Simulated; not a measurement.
The calculation used an electronic-structure code, DFT PBE, scalar-relativistic, plane waves, PAW. Settings: cutoff 420 eV, Γ-centred meshes spaced at most about 0.3 Å⁻¹, and about 0.25 Å⁻¹ or finer for metals (2π included), Gaussian smearing. No spin polarisation.

All energies are static (0 K, no zero-point motion).

Two relaxed structures of InReSb₂Te:

A.

```yaml
crystal:
  lattice:
    - [3.84840, 0.00000, 0.00000]
    - [-1.92420, 3.33282, 0.00000]
    - [0.00000, 0.00000, 10.93244]
  atoms:
    - { symbol: In, position: [0.00000, 0.00000, 0.56521] }
    - { symbol: Re, position: [0.00000, 0.00000, 0.16484] }
    - { symbol: Sb, position: [0.33333, 0.66667, 0.31371] }
    - { symbol: Sb, position: [0.33333, 0.66667, 0.02631] }
    - { symbol: Te, position: [0.33333, 0.66667, 0.75740] }
```

B.

```yaml
crystal:
  lattice:
    - [-2.66619, 2.66619, 4.61288]
    - [2.66619, -2.66619, 4.61288]
    - [2.66619, 2.66619, -4.61288]
  atoms:
    - { symbol: In, position: [0.62444, 0.62444, 0.00000] }
    - { symbol: Re, position: [0.31556, 0.31556, 0.00000] }
    - { symbol: Sb, position: [0.35537, 0.85537, 0.50000] }
    - { symbol: Sb, position: [0.85537, 0.35537, 0.50000] }
    - { symbol: Te, position: [0.03050, 0.03050, 0.00000] }
```

Question: Which would you expect to be lower, and how large is the difference?

Answer: A is lower, by 69 meV/atom. A has space group P3m1 (No. 156), 28.0 Å³/atom and no gap on its mesh; B has space group I4mm (No. 107), 26.2 Å³/atom and no gap. Counting Sb or Te atoms around In and Re (for each partner element, those within 1.25 times its shortest distance or 1.15 times the sum of covalent radii, where it is the nearest in units of that sum or under 1.3; a plus sign parts groups by distance over the sum of covalent radii; the shortest distance is added where it exceeds 1.18 times the sum of covalent radii), A has In 3+3, Re 6 and B has In 8 from 3.4 Å, Re 5. The lower one is the more open, so pressure narrows the difference. Even the lower one lies +0.28 eV/atom against the reference forms of the elements (uncorrected), so neither is stable at this level. In A, In is surrounded by 3 Te at 3.06 Å and 3 Sb at 3.54 Å; Re is surrounded by 6 Sb at 2.69–2.75 Å; Sb on its first site is surrounded by 3 Re at 2.75 Å and 1 Sb at 3.14 Å; Te has 1 Sb at 2.94 Å and 3 In at 3.06 Å; 1 more site not described. In B, In is surrounded by 1 Re at 2.85 Å, 4 Sb at 3.41 Å and 4 Sb at 3.64 Å; around Re lie 1 Te at 2.63 Å, 4 Sb at 2.69 Å and 1 In at 2.85 Å; around Sb lie 2 Re at 2.69 Å and 2 Te at 3.12 Å; Te is surrounded by 1 Re at 2.63 Å and 4 Sb at 3.12 Å. Both come from invented guesses. The lowest form computed isn't among them: it has space group P3m1 (No. 156), 28.1 Å³/atom and lies 74 meV/atom below the best shown.

These runs have no spin–orbit coupling, which can matter for Re, Sb and Te. Cells relaxed within their symmetry can be saddle points. Some types were kept out of the candidates beforehand, so the set may lack a known form.
